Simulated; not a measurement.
## Ge₄MoPt: competing structures

All numbers below come from DFT PBE, scalar-relativistic, plane waves, PAW. All cells share a 420 eV cutoff and Γ-centred k meshes spaced at most about 0.3 Å⁻¹ (about 0.25 or finer for metals, 2π included). No spin polarisation.

Formation energies are uncorrected and refer to the elements' standard structures at the same level.

All energies are static (0 K, no zero-point motion). Larger cells and other orderings weren't all tried, so the list isn't exhaustive. The k mesh leaves some 4 meV/atom of noise in the energy of each metallic cell. These runs have no spin–orbit coupling, which can matter for Pt.

Invented guesses were relaxed alike, and ends that match in structure were merged. ΔE counts from the first row. Coordination counts Ge atoms around Mo and Pt (those within 1.25 times the shortest such distance or 1.15 times the sum of covalent radii).

```
#                         reached from  type and space group  atoms  Å³/atom  coordination  ΔE (meV/atom)  gap on mesh (eV)
1  a cell proposed by chemical analogy       P2_1/m (No. 11)     12     17.1    Mo 9, Pt 6              0              0.00
2                  PdRhPb4 type (I422)         I422 (No. 97)      6     17.1    Mo 8, Pt 8             35              0.00
3                          random cell      I4/mmm (No. 139)      6     17.8    Mo 8, Pt 8             75              0.00
4  a cell proposed by chemical analogy      P4/mmm (No. 123)      6     16.3  Mo 10, Pt 10            107              0.00
5                  FeCoSb4 type (P2/m)         P2/m (No. 10)      6     18.3    Mo 6, Pt 6            110              0.00
6                 ZrTaTe4 type (P-3m1)       P-3m1 (No. 164)      6     17.2    Mo 6, Pt 6            138              0.00
```

The lowest: Space group P2_1/m (No. 11), monoclinic, a = 7.217 Å, b = 3.535 Å, c = 8.062 Å, β = 95.9°. Ge on its first site is surrounded by 1 Ge at 2.52 Å, 3 Pt at 2.57–2.58 Å, 2 Ge at 2.75 Å and 1 Mo at 2.81 Å; around Ge on its second site lie 1 Ge at 2.52 Å, 2 Mo at 2.56 Å, 2 Ge at 2.75 Å and 2 Ge at 3.02 Å; around Ge on its third site lie 3 Mo at 2.72–2.79 Å, 1 Pt at 2.72 Å and 6 Ge at 2.92–3.02 Å; Mo is surrounded by 9 Ge at 2.56–2.81 Å and 1 Pt at 3.11 Å; Pt has 6 Ge at 2.53–2.72 Å and 1 Mo at 3.11 Å; 1 more site not described. Its energy over the elements is −0.14 eV/atom. It lies below the elements, which doesn't yet make it stable against other compounds or structures. An observed structure of this formula, if there is one, may be missing.

```yaml
crystal:
  lattice:
    - [7.21742, 0.00000, 0.00000]
    - [0.00000, 3.53539, 0.00000]
    - [-0.82678, 0.00000, 8.01995]
  atoms:
    - { symbol: Ge, position: [0.25237, 0.75000, 0.50799] }
    - { symbol: Ge, position: [0.94915, 0.75000, 0.32170] }
    - { symbol: Ge, position: [0.74763, 0.25000, 0.49201] }
    - { symbol: Ge, position: [0.05085, 0.25000, 0.67830] }
    - { symbol: Ge, position: [0.13862, 0.25000, 0.08694] }
    - { symbol: Ge, position: [0.52178, 0.25000, 0.86901] }
    - { symbol: Ge, position: [0.86138, 0.75000, 0.91306] }
    - { symbol: Ge, position: [0.47822, 0.75000, 0.13098] }
    - { symbol: Mo, position: [0.23557, 0.75000, 0.85513] }
    - { symbol: Mo, position: [0.76443, 0.25000, 0.14488] }
    - { symbol: Pt, position: [0.41617, 0.25000, 0.34215] }
    - { symbol: Pt, position: [0.58383, 0.75000, 0.65785] }
```

The second: Space group I422 (No. 97), tetragonal, a = 5.988 Å, c = 5.711 Å. Ge has 1 Ge at 2.55 Å, 2 Pt at 2.69 Å and 2 Mo at 2.69 Å; Mo is surrounded by 8 Ge at 2.69 Å and 2 Pt at 2.86 Å; around Pt lie 8 Ge at 2.69 Å and 2 Mo at 2.86 Å. Counting Ge atoms around Mo and Pt, the first has Mo 9, Pt 6 and the second has Mo 8, Pt 8. The first and the second both hold Ge–Ge pairs. Cells relaxed within their symmetry can be saddle points.

```
Ge Mo Pt
1.0
    -2.99385    2.99385    2.85560
     2.99385   -2.99385    2.85560
     2.99385    2.99385   -2.85560
Ge Mo Pt
4 1 1
Direct
  0.90074 0.40074 0.80149
  0.59926 0.09926 0.19851
  0.09926 0.90074 0.50000
  0.40074 0.59926 0.50000
  0.00000 0.00000 0.00000
  0.50000 0.50000 0.00000
```

Some candidate types were left out of the draw beforehand, so a known form may be missing.
